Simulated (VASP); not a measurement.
Something may be wrong with this VASP 6.6.1 calculation of LiP.

run.py

```python
from ase.calculators.vasp import Vasp
from ase.io import read
from ase.optimize import BFGS

atoms = read('LiP.xyz')
calc = Vasp(
    directory='calc',
    xc='pbesol',
    pp='PBE',
    setups={'base': 'minimal', 'Li': '_GW', 'P': '_GW'},
    prec='Accurate',
    encut=550,
    ediff=1e-06,
    ismear=0,
    sigma=0.1,
    lreal=False,
    lasph=True,
    nelm=59,
    algo='Normal',
    isif=2,
    lwave=True,
    lcharg=False,
    ivdw=11,
    ispin=2,
    nupdown=60,
    kpts=[6, 6, 5],
    gamma=True,
    magmom=[0.0, 0.0, 0.0, 0.0, 0.0, 0.0],
)
atoms.calc = calc
opt = BFGS(atoms, trajectory='relax.traj')
converged = opt.run(fmax=0.005, steps=30)
print('converged:', converged)

print('energy (eV):', atoms.get_potential_energy())
print('free energy (eV):', atoms.get_potential_energy(force_consistent=True))
print('forces (eV/A):')
print(atoms.get_forces())
print('stress (eV/A^3, Voigt):', atoms.get_stress())
print('Fermi level (eV):', calc.get_fermi_level())
print('moment (muB):', atoms.get_magnetic_moment())
print('cell (A, degrees):', atoms.cell.cellpar())
print('volume (A^3):', atoms.get_volume())
print('scaled positions:')
print(atoms.get_scaled_positions())
```

LiP.xyz

```xyz
6
Lattice="4.9270593200 0.0000000000 0.0000000000 -2.4635296600 4.2669585400 0.0000000000 0.0000000000 0.0000000000 5.6498653200" Properties=species:S:1:pos:R:3 pbc="T T T"
Li     2.4635296600      0.0000000000      2.3542035656
Li    -1.2317648300      2.1334792700      2.3542035656
Li     1.2317648300      2.1334792700      2.3542035656
P      2.4635296600      0.0000000000      5.0105736238
P     -1.2317648300      2.1334792700      5.0105736238
P      1.2317648300      2.1334792700      5.0105736238
```

Potentials or basis: VASP PAW PBE potentials, release 64 (Li_GW, P_GW).

The run is started by

```bash
$ python run.py
```

Output:

```text

```

OUTCAR:

```text
ENCUT = 550.000000
   NUPDOWN = 60.000000
[... 214 lines left out ...]
  volume of cell :      118.78
 maximum number of plane-waves:      3513
 NGX is ok and might be reduce to    40
   NGX = 19   NGY = 19   NGZ = 21
```

Question: How did it end, and where is the flaw?

Answer: The calculation hadn't finished when its time ran out. The input holds a flaw that was put in on purpose: moment fixed beyond the electrons at hand (ISPIN = 2; NUPDOWN = 60).

The PBEsol+D3 relaxation behind this (6 atoms in its input) was stopped at its time limit after 5 min of wall time on one MPI rank of Intel Xeon 6975P-C (Granite Rapids). The host was shared with other jobs.
